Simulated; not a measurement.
Method: DFT PBE, scalar-relativistic, plane waves, PAW. All cells share a 420 eV cutoff and Γ-centred k meshes spaced at most about 0.3 Å⁻¹ (about 0.25 or finer for metals, 2π included). Collinear spin in cells that started with moments and kept them past the coarse steps, no spin elsewhere.

All energies are static (0 K, no zero-point motion).

Compare these two cells of ZrIn₂S₂, each relaxed at this level.

A. (site moments Zr 0.3 μB) Space group C2/m (No. 12), monoclinic, a = 6.258 Å, b = 5.249 Å, c = 7.818 Å, β = 97.1°. Zr has 2 S at 2.49 Å and 4 S at 3.03 Å; around In lie 2 In at 2.62–2.63 Å; S is surrounded by 1 Zr at 2.49 Å, 2 Zr at 3.03 Å and 1 S at 3.03 Å.

B. (site moments under 0.1 μB) Space group P6_3/mmc (No. 194), hexagonal, a = 3.631 Å, c = 24.108 Å. Zr is surrounded by 6 In at 3.24 Å and 6 Zr at 3.63 Å; In is surrounded by 3 S at 2.52 Å and 3 Zr at 3.24 Å; S has 3 In at 2.52 Å.

Question: Which is lower in energy, and by how much?

Answer: A is lower, by 164 meV/atom. A has space group C2/m (No. 12), 25.5 Å³/atom and no gap on its mesh; B has space group P6_3/mmc (No. 194), 27.5 Å³/atom and no gap. Counting S atoms around In and Zr (those within 1.25 times the shortest such distance or 1.15 times the sum of covalent radii, 1.27 where that leaves under three; a plus sign parts nearer from farther groups; the shortest distance is added where it exceeds 1.18 times the sum of covalent radii), A has Zr 2+4, In 4 from 3.3 Å and B has Zr 6 from 4.4 Å, In 3. Their magnetic states differ too, which can make part of the margin. Both come from invented guesses. A third cell relaxed alike, in P-3m1, lies 0.55 eV/atom below the lower of the two.

No dispersion correction is applied, so the spacing and binding between layers, chains or molecules are poorly described (P6_3/mmc), and this can change margins and order among such cells. The magnetic state reached may not be the lowest. Cells relaxed within their symmetry can be saddle points. Some candidate types were left out of the draw beforehand, so a known form may be missing.

Run times: 3 of the runs behind this (PBE cell relaxation; inputs of 5 to 10 atoms) took 81 s to 12 min of wall time each, on one thread of Arm Neoverse V2. Launch command: `dft run input.yaml --threads 1 --pin off --max-ram 2560MiB --backend cpu --events-out ev --progress --plain --runs-dir out`. The hosts were shared, and the program was a development build.
